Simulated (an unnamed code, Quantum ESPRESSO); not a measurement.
# Gate doping of blue phosphorene, 1 layer, part 3 of 7

Aim: where the induced charge goes and how the bands change when blue phosphorene, 1 layer is doped by a gate.

Quantum ESPRESSO 7.5; plane-wave DFT, LDA, GBRV ultrasoft pseudopotentials; geometry by the unnamed code with PAW datasets.

So far. Step 3 (Ground state: neutral sheet, no gate): The run needed 13 iterations to bring the estimated error under 1e-07 Ry.

**6. Bands along a path: neutral sheet, no gate**

A bands run reads the converged density and follows the path given under K_POINTS.

The input, g0.bands.in:

```
&control
  prefix = 'g0.bands'
  outdir = './out'
  pseudo_dir = './pseudo'
  calculation = 'bands'
  tefield = .true.
  dipfield = .true.
/
&system
  ibrav = 0
  nat = 2
  ntyp = 1
  ecutwfc = 40
  ecutrho = 200
  occupations = 'smearing'
  smearing = 'fd'
  degauss = 0.004
  edir = 3
  emaxpos = 0.23757
  eopreg = 0.01
  eamp = 0.0
  nbnd = 11
/
&electrons
  conv_thr = 1e-07
  mixing_beta = 0.4
  electron_maxstep = 120
  mixing_mode = 'local-TF'
/
ATOMIC_SPECIES
  P   30.9738  p_lda_v1.5.uspp.F.UPF
CELL_PARAMETERS angstrom
  3.27959953224120 -0.00000000000000 -0.00000000000000
  -1.63979976612060 2.84021650916044 0.00000000000000
  -0.00000000000000 0.00000000000000 23.24000000000000
ATOMIC_POSITIONS crystal
  P   0.666666666667 0.333333333333 0.473281083753
  P   0.333333333333 0.666666666667 0.526718916247
K_POINTS crystal_b
4
  0.0000000000 0.0000000000 0.0000000000 14
  0.5000000000 0.0000000000 0.0000000000 14
  0.3333333333 0.3333333333 0.0000000000 14
  0.0000000000 0.0000000000 0.0000000000 1
```

Run with:

```
$ cp -r out/g0.save out/g0.bands.save
$ cp out/g0.xml out/g0.bands.xml
$ OMP_NUM_THREADS=1 mpirun -n 2 pw.x -nk 2 -in g0.bands.in > g0.bands.out
```

Log:

```text
[banner, memory and clock lines left out]
Program PWSCF v.7.5 starts

          URL

     Presently no symmetry can be used with electric field

     Atomic positions and unit cell read from directory:
     ./out/g0.bands.save/

     G-vector sticks info

     bravais-lattice index     =            0
     lattice parameter (alat)  =       6.1975  a.u.
     unit-cell volume          =    1460.8479 (a.u.)^3
     number of atoms/cell      =            2
     number of atomic types    =            1
     number of electrons       =        10.00
     number of Kohn-Sham states=           11
     kinetic-energy cutoff     =      40.0000  Ry
     charge density cutoff     =     200.0000  Ry
     Exchange-correlation=  SLA  PZ   NOGX NOGC
                           (   1   1   0   0   0   0   0)

     celldm(1)=   6.197545  celldm(2)=   0.000000  celldm(3)=   0.000000
     celldm(4)=   0.000000  celldm(5)=   0.000000  celldm(6)=   0.000000

     crystal axes: (cart. coord. in units of alat)
               a(1) = (   1.000000  -0.000000  -0.000000 )
               a(2) = (  -0.500000   0.866025   0.000000 )
               a(3) = (  -0.000000   0.000000   7.086231 )

     reciprocal axes: (cart. coord. in units 2 pi/alat)
               b(1) = (  1.000000  0.577350  0.000000 )
               b(2) = (  0.000000  1.154701  0.000000 )
               b(3) = (  0.000000  0.000000  0.141119 )

     PseudoPot. # 1 for P  read from file:
     ./pseudo/p_lda_v1.5.uspp.F.UPF
     Pseudo is Ultrasoft + core correction, Zval =  5.0
     Generated by new atomic code, or converted to UPF format
     Using radial grid of  903 points,  6 beta functions with:
                l(1) =   0
                l(2) =   0
                l(3) =   1
                l(4) =   1
                l(5) =   2
                l(6) =   2
     Q(r) pseudized with  8 coefficients,  rinner =    1.300   1.300   1.300
                                                       1.300   1.300

     atomic species   valence    mass     pseudopotential
     P                 5.00    30.97380     P ( 1.00)

     No symmetry found

   Cartesian axes

     site n.     atom                  positions (alat units)
         1        P      tau(   1) = (   0.5000000   0.2886751   3.3537791  )
         2        P      tau(   2) = (  -0.0000000   0.5773503   3.7324519  )

     number of k points=    43  Fermi-Dirac smearing, width (Ry)=  0.0040
                       cart. coord. in units 2pi/alat
        k(    1) = (   0.0000000   0.0000000   0.0000000), wk =   0.0465116
        k(    2) = (   0.0357143   0.0206197   0.0000000), wk =   0.0465116
        k(    3) = (   0.0714286   0.0412393   0.0000000), wk =   0.0465116
        k(    4) = (   0.1071429   0.0618590   0.0000000), wk =   0.0465116
        k(    5) = (   0.1428571   0.0824786   0.0000000), wk =   0.0465116
        k(    6) = (   0.1785714   0.1030983   0.0000000), wk =   0.0465116
        k(    7) = (   0.2142857   0.1237179   0.0000000), wk =   0.0465116
        k(    8) = (   0.2500000   0.1443376   0.0000000), wk =   0.0465116
        k(    9) = (   0.2857143   0.1649572   0.0000000), wk =   0.0465116
        k(   10) = (   0.3214286   0.1855769   0.0000000), wk =   0.0465116
        k(   11) = (   0.3571429   0.2061965   0.0000000), wk =   0.0465116
        k(   12) = (   0.3928571   0.2268162   0.0000000), wk =   0.0465116
        k(   13) = (   0.4285714   0.2474358   0.0000000), wk =   0.0465116
        k(   14) = (   0.4642857   0.2680555   0.0000000), wk =   0.0465116
        k(   15) = (   0.5000000   0.2886751   0.0000000), wk =   0.0465116
        k(   16) = (   0.4880952   0.3092948   0.0000000), wk =   0.0465116
        k(   17) = (   0.4761905   0.3299144   0.0000000), wk =   0.0465116
        k(   18) = (   0.4642857   0.3505341   0.0000000), wk =   0.0465116
        k(   19) = (   0.4523810   0.3711537   0.0000000), wk =   0.0465116
        k(   20) = (   0.4404762   0.3917734   0.0000000), wk =   0.0465116
        k(   21) = (   0.4285714   0.4123930   0.0000000), wk =   0.0465116
        k(   22) = (   0.4166667   0.4330127   0.0000000), wk =   0.0465116
        k(   23) = (   0.4047619   0.4536324   0.0000000), wk =   0.0465116
        k(   24) = (   0.3928571   0.4742520   0.0000000), wk =   0.0465116
        k(   25) = (   0.3809524   0.4948717   0.0000000), wk =   0.0465116
        k(   26) = (   0.3690476   0.5154913   0.0000000), wk =   0.0465116
        k(   27) = (   0.3571429   0.5361110   0.0000000), wk =   0.0465116
        k(   28) = (   0.3452381   0.5567306   0.0000000), wk =   0.0465116
        k(   29) = (   0.3333333   0.5773503   0.0000000), wk =   0.0465116
        k(   30) = (   0.3095238   0.5361110   0.0000000), wk =   0.0465116
        k(   31) = (   0.2857143   0.4948717   0.0000000), wk =   0.0465116
        k(   32) = (   0.2619048   0.4536324   0.0000000), wk =   0.0465116
        k(   33) = (   0.2380952   0.4123930   0.0000000), wk =   0.0465116
        k(   34) = (   0.2142857   0.3711537   0.0000000), wk =   0.0465116
        k(   35) = (   0.1904762   0.3299144   0.0000000), wk =   0.0465116
        k(   36) = (   0.1666667   0.2886751   0.0000000), wk =   0.0465116
        k(   37) = (   0.1428571   0.2474358   0.0000000), wk =   0.0465116
        k(   38) = (   0.1190476   0.2061965   0.0000000), wk =   0.0465116
        k(   39) = (   0.0952381   0.1649572   0.0000000), wk =   0.0465116
        k(   40) = (   0.0714286   0.1237179   0.0000000), wk =   0.0465116
        k(   41) = (   0.0476190   0.0824786   0.0000000), wk =   0.0465116
        k(   42) = (   0.0238095   0.0412393   0.0000000), wk =   0.0465116
        k(   43) = (   0.0000000   0.0000000   0.0000000), wk =   0.0465116

     Dense  grid:    69497 G-vectors     FFT dimensions: (  27,  27, 200)

     Smooth grid:    49989 G-vectors     FFT dimensions: (  25,  25, 180)

     The potential is recalculated from file :
     ./out/g0.bands.save/charge-density

     negative rho (up, down):  2.589E-04 0.000E+00

     Adding external electric field

     Computed dipole along edir(3) :
        Dipole               -0.0004 Ry au,         -0.0009 Debye
        Dipole field         -0.0000 Ry au,

        Potential amp.        0.0003 Ry
        Total length         43.4781 bohr

     Starting wfcs are    8 randomized atomic wfcs +    3 random wfcs

     Band Structure Calculation
     Davidson diagonalization with overlap

     ethr =  1.00E-09,  avg # of iterations = 78.9

     End of band structure calculation

          k = 0.0000 0.0000 0.0000 (  6257 PWs)   bands (ev):

   -18.2749 -10.5830  -4.6143  -4.3038  -4.3038  -0.5435  -0.3122  -0.3122
     1.2387   1.7967   2.2514

          k = 0.0357 0.0206 0.0000 (  6267 PWs)   bands (ev):

   -18.2543 -10.5687  -4.6015  -4.4998  -4.3534  -0.4483  -0.2777  -0.2490
     1.2643   1.8183   2.2720

          k = 0.0714 0.0412 0.0000 (  6277 PWs)   bands (ev):

   -18.1928 -10.5270  -4.9940  -4.5635  -4.4909  -0.5808  -0.0739   0.1545
     1.3427   1.8823   2.3328

          k = 0.1071 0.0619 0.0000 (  6253 PWs)   bands (ev):

   -18.0904 -10.4615  -5.6364  -4.6902  -4.5033  -0.8287   0.1764   0.7181
     1.4790   1.9876   2.4319

          k = 0.1429 0.0825 0.0000 (  6233 PWs)   bands (ev):

   -17.9475 -10.3806  -6.3297  -4.9238  -4.4259  -1.1273   0.4569   1.1899
     1.6631   2.1476   2.5753

          k = 0.1786 0.1031 0.0000 (  6225 PWs)   bands (ev):

   -17.7649 -10.3017  -7.0121  -5.1693  -4.3405  -1.4444   0.7230   1.3697
     1.8143   2.3934   2.7967

          k = 0.2143 0.1237 0.0000 (  6227 PWs)   bands (ev):

   -17.5433 -10.2616  -7.6240  -5.4113  -4.2625  -1.7527   0.9389   1.1530
     2.0318   2.6622   3.0724

          k = 0.2500 0.1443 0.0000 (  6235 PWs)   bands (ev):

   -17.2841 -10.3315  -8.0816  -5.6390  -4.2175  -2.0237   0.7499   1.0854
     2.3277   2.9346   3.3412

          k = 0.2857 0.1650 0.0000 (  6241 PWs)   bands (ev):

   -16.9893 -10.5907  -8.2980  -5.8454  -4.2410  -2.2256   0.3257   1.1640
     2.6725   3.1650   3.5916

          k = 0.3214 0.1856 0.0000 (  6249 PWs)   bands (ev):

   -16.6622 -11.0285  -8.2795  -6.0257  -4.3649  -2.3342  -0.0510   1.1906
     3.0363   3.1954   3.8825

          k = 0.3571 0.2062 0.0000 (  6241 PWs)   bands (ev):

   -16.3085 -11.5559  -8.1125  -6.1766  -4.5899  -2.3573  -0.3469   1.1853
     2.9246   3.5194   4.2757

          k = 0.3929 0.2268 0.0000 (  6255 PWs)   bands (ev):

   -15.9392 -12.0968  -7.8715  -6.2958  -4.8814  -2.3330  -0.5474   1.1651
     2.6443   3.9951   4.7336

          k = 0.4286 0.2474 0.0000 (  6244 PWs)   bands (ev):

   -15.5778 -12.5947  -7.6108  -6.3820  -5.1870  -2.3003  -0.6564   1.1428
     2.3884   4.5134   5.2210

          k = 0.4643 0.2681 0.0000 (  6236 PWs)   bands (ev):

   -15.2795 -12.9795  -7.3915  -6.4340  -5.4373  -2.2794  -0.6986   1.1264
     2.2103   5.0615   5.6350

          k = 0.5000 0.2887 0.0000 (  6236 PWs)   bands (ev):

   -15.1534 -13.1350  -7.3001  -6.4514  -5.5397  -2.2729  -0.7073   1.1205
     2.1463   5.5544   5.6066

          k = 0.4881 0.3093 0.0000 (  6250 PWs)   bands (ev):

   -15.1464 -13.1338  -7.3122  -6.4894  -5.5375  -2.2029  -0.7150   1.0981
     2.1539   5.5766   5.6136

          k = 0.4762 0.3299 0.0000 (  6252 PWs)   bands (ev):

   -15.1253 -13.1306  -7.3571  -6.5839  -5.5311  -2.0039  -0.7398   1.0362
     2.1769   5.6341   5.6387

          k = 0.4643 0.3505 0.0000 (  6260 PWs)   bands (ev):

   -15.0903 -13.1260  -7.4587  -6.6857  -5.5211  -1.7019  -0.7856   0.9496
     2.2159   5.6674   5.7295

          k = 0.4524 0.3712 0.0000 (  6268 PWs)   bands (ev):

   -15.0412 -13.1215  -7.6366  -6.7472  -5.5086  -1.3259  -0.8582   0.8578
     2.2721   5.7105   5.8369

          k = 0.4405 0.3918 0.0000 (  6256 PWs)   bands (ev):

   -14.9782 -13.1191  -7.8783  -6.7575  -5.4953  -0.9619  -0.9016   0.7799
     2.3476   5.7539   5.9518

          k = 0.4286 0.4124 0.0000 (  6252 PWs)   bands (ev):

   -14.9013 -13.1214  -8.1531  -6.7293  -5.4832  -1.0970  -0.4516   0.7295
     2.4464   5.7521   6.0709

          k = 0.4167 0.4330 0.0000 (  6254 PWs)   bands (ev):

   -14.8105 -13.1321  -8.4350  -6.6748  -5.4755  -1.2573   0.0021   0.7123
     2.5751   5.5819   6.1072

          k = 0.4048 0.4536 0.0000 (  6228 PWs)   bands (ev):

   -14.7060 -13.1553  -8.7058  -6.6008  -5.4758  -1.4314   0.4344   0.7278
     2.7450   5.2967   6.1752

          k = 0.3929 0.4743 0.0000 (  6230 PWs)   bands (ev):

   -14.5878 -13.1960  -8.9522  -6.5113  -5.4885  -1.6060   0.7719   0.8143
     2.9711   5.0078   6.2881

          k = 0.3810 0.4949 0.0000 (  6238 PWs)   bands (ev):

   -14.4560 -13.2592  -9.1640  -6.4084  -5.5185  -1.7677   0.8399   1.1099
     3.2630   4.7600   6.2491

          k = 0.3690 0.5155 0.0000 (  6220 PWs)   bands (ev):

   -14.3109 -13.3493  -9.3334  -6.2936  -5.5708  -1.9047   0.9275   1.2998
     3.5986   4.6000   6.0746

          k = 0.3571 0.5361 0.0000 (  6228 PWs)   bands (ev):

   -14.1525 -13.4690  -9.4551  -6.1682  -5.6491  -2.0081   1.0308   1.3811
     3.8672   4.6379   5.8595

          k = 0.3452 0.5567 0.0000 (  6238 PWs)   bands (ev):

   -13.9810 -13.6189  -9.5272  -6.0332  -5.7555  -2.0716   1.1462   1.3652
     3.9506   4.9688   5.6232

          k = 0.3333 0.5774 0.0000 (  6240 PWs)   bands (ev):

   -13.7969 -13.7965  -9.5506  -5.8901  -5.8894  -2.0928   1.2701   1.2706
     3.9568   5.3797   5.3804

          k = 0.3095 0.5361 0.0000 (  6218 PWs)   bands (ev):

   -14.2190 -13.3910  -9.4657  -6.2284  -5.5824  -2.0128   0.9286   1.5282
     3.9351   4.9141   5.0989

          k = 0.2857 0.4949 0.0000 (  6226 PWs)   bands (ev):

   -14.6959 -12.9387  -9.2370  -6.6271  -5.2583  -1.7941   0.5018   1.7608
     3.7269   4.5345   4.9612

          k = 0.2619 0.4536 0.0000 (  6230 PWs)   bands (ev):

   -15.1909 -12.4454  -8.8999  -7.0434  -4.9346  -1.4726   0.0804   1.9035
     3.3396   4.3152   4.9774

          k = 0.2381 0.4124 0.0000 (  6232 PWs)   bands (ev):

   -15.6787 -11.9213  -8.4816  -7.4400  -4.6353  -1.0827  -0.2832   1.9014
     2.9416   4.2376   4.4171

          k = 0.2143 0.3712 0.0000 (  6246 PWs)   bands (ev):

   -16.1426 -11.3856  -8.0023  -7.7801  -4.3911  -0.6615  -0.5550   1.7813
     2.6090   3.7215   4.4013

          k = 0.1905 0.3299 0.0000 (  6246 PWs)   bands (ev):

   -16.5721 -10.8787  -8.0132  -7.4791  -4.2316  -0.7169  -0.2644   1.6447
     2.3771   3.2001   3.9004

          k = 0.1667 0.2887 0.0000 (  6252 PWs)   bands (ev):

   -16.9604 -10.4782  -8.0566  -6.9286  -4.1706  -0.7755   0.0166   1.6090
     2.2665   2.7381   3.4543

          k = 0.1429 0.2474 0.0000 (  6250 PWs)   bands (ev):

   -17.3029 -10.2726  -7.8206  -6.3697  -4.1948  -0.7628   0.1016   1.7225
     2.2680   2.3449   3.0837

          k = 0.1190 0.2062 0.0000 (  6223 PWs)   bands (ev):

   -17.5965 -10.2533  -7.3173  -5.8253  -4.2728  -0.7134   0.0370   1.7879
     2.0686   2.2900   2.8151

          k = 0.0952 0.1650 0.0000 (  6225 PWs)   bands (ev):

   -17.8391 -10.3278  -6.6479  -5.3235  -4.3722  -0.6419  -0.0821   1.5560
     1.8753   2.1971   2.6378

          k = 0.0714 0.1237 0.0000 (  6239 PWs)   bands (ev):

   -18.0291 -10.4248  -5.9040  -4.8959  -4.4689  -0.5491  -0.2022   1.1024
     1.5774   2.0425   2.4845

          k = 0.0476 0.0825 0.0000 (  6267 PWs)   bands (ev):

   -18.1654 -10.5089  -5.1666  -4.5729  -4.5457  -0.4421  -0.3025   0.4266
     1.3790   1.9099   2.3591

          k = 0.0238 0.0412 0.0000 (  6257 PWs)   bands (ev):

   -18.2475 -10.5640  -4.5972  -4.5594  -4.3711  -0.4014  -0.3497  -0.1639
     1.2729   1.8254   2.2789

          k = 0.0000 0.0000 0.0000 (  6257 PWs)   bands (ev):

   -18.2749 -10.5830  -4.6143  -4.3038  -4.3038  -0.5435  -0.3122  -0.3122
     1.2387   1.7967   2.2514

     XML data file, pseudopotentials, collected wavefunctions

```

Read from the output:

```
valence top, on the run's zero       : -4.171 eV
conduction bottom, on the run's zero : -2.357 eV
gap by band count                    : 1.813 eV
```

Band numbers count within the set of bands kept for display. The electronic bands at the labelled points (eV, zero at the highest filled level of the SCF mesh; v1 is the highest filled band, c1 the lowest empty one):

```csv
point,v4,v3,v2,v1,c1,c2,c3,c4
Γ,-6.41,-0.44,-0.13,-0.13,3.63,3.86,3.86,5.41
halfway,-6.16,-3.91,-1.47,-0.05,2.15,4.92,5.26,6.50
M,-8.97,-3.13,-2.28,-1.37,1.90,3.46,5.29,6.32
halfway,-8.96,-4.27,-2.51,-1.31,2.91,4.17,4.88,6.74
K,-9.63,-5.38,-1.72,-1.72,2.08,5.44,5.44,8.13
halfway,-6.31,-3.89,-2.76,0.00,3.39,4.19,5.78,6.44
Γ,-6.41,-0.44,-0.13,-0.13,3.63,3.86,3.86,5.41
```

The electronic bands as a text plot (rows in eV, shown from -8.0 to 6.4 only):

```
    6.1 |++++++++++        +++++            +++++++   +++++++++++
    5.5 |++++++++++++++++++++++       ++++++       +++   ++++++++
    4.9 |    +++++++           +++++++++  ++++
    4.3 |  +++      +++            ++         +     +++++++  +
    3.7 |++++          +++++++++  +            +++++    +++++++++
    3.1 |    +++                ++++           ++   ++++
    2.5 |       +++                 +++     +++
    1.9 |          +++++++++++++       +++++
    1.3 |
    0.7 |
    0.1 |**     *****                              ******       *
   -0.5 |*******     *****                    *****      ********
   -1.1 |  **   ***       ************      **           **  *
   -1.7 |    *     ****               ******            *  **
   -2.3 |     **       *****************  ****        ** **
   -2.9 |       *            ***              *     **  *
   -3.5 |        **     *****   **             *****  **
   -4.1 |          *****          **           *******
   -4.7 |                           **        *
   -5.3 |                             ********
   -5.9 |       ****                                  *****
   -6.5 |*******    *                              ***     ******
   -7.1 |            ***                         **
   -7.7 |               **                     **
         Γ                   M           K                      Γ
```

Along this path the valence top lies between K and Γ and the conduction bottom between Γ and M.

(Continued in part 4 of 7.)

[Logs are printed without paths, hosts, clocks, repeated set-up lines and the standing remarks that a program may print on its own settings, such as how far it seeks lower states.]

[Hosts, paths, dates, database ids (printed as entryN), source tags and the programs' standing remarks are cut or masked in the printed files.]

[Maps of the electrostatic potential energy from the unnamed code leave out the sawtooth potential of an applied field or a dipole correction, so their vacuum need not be flat; planar profiles and work functions include it.]
